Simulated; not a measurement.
# Stability checks on a candidate for HfSiO₄

It was reached by relaxing an invented guess, and it needn't be the stable form of this composition.

The calculation used DFT PBE, scalar-relativistic, plane waves, PAW. Cutoff 420 eV, Γ-centred 6×6×6 mesh (6-atom cell), Gaussian smearing of 0.02 eV, no spin polarisation.

```
Hf Si O
1.0
    -2.91621    2.91621    4.13181
     2.91621   -2.91621    4.13181
     2.91621    2.91621   -4.13181
Hf Si O
1 1 4
Cartesian
  2.9162 0.0000 2.0659
  0.0000 0.0000 0.0000
  2.8736 1.5843 3.1888
  4.5005 0.0426 0.9430
  2.9588 -1.5843 3.1888
  1.3319 -0.0426 0.9430
```

The zero of energy is the elements' standard structures at the same level (O₂ as a molecule); no fitted shifts are applied.

Question: These tests were run: energy against the elements; random kick, then relaxation without symmetry; phonons at Γ. What do they show?

Answer:

```json
{"test": "energy against the elements", "result": "−3.027 eV/atom"}
{"test": "random kick, then relaxation without symmetry", "result": "returns"}
{"test": "phonons at Γ", "result": "lowest optical mode 50 cm⁻¹"}
```

It fails none of these tests. Other phases of the system weren't compared here, so this isn't yet thermodynamic stability. Phonons away from Γ weren't computed.

These runs have no spin–orbit coupling, which can matter for Hf. The kick test ran on a coarse mesh. The run for the phonons used a 6×6×6 k mesh.

Wall-clock times, where recorded: PBE single point (6 atoms), 15 s; PBE cell relaxation (2 runs, 6 atoms), 1.7 to 8.9 min each; PBE phonon run, 26 min. They ran on one thread of Intel Xeon at 2.5 GHz (Skylake/Cascade Lake). Each time covers all that its run computed. The hosts were shared with other jobs. The program was a development build.
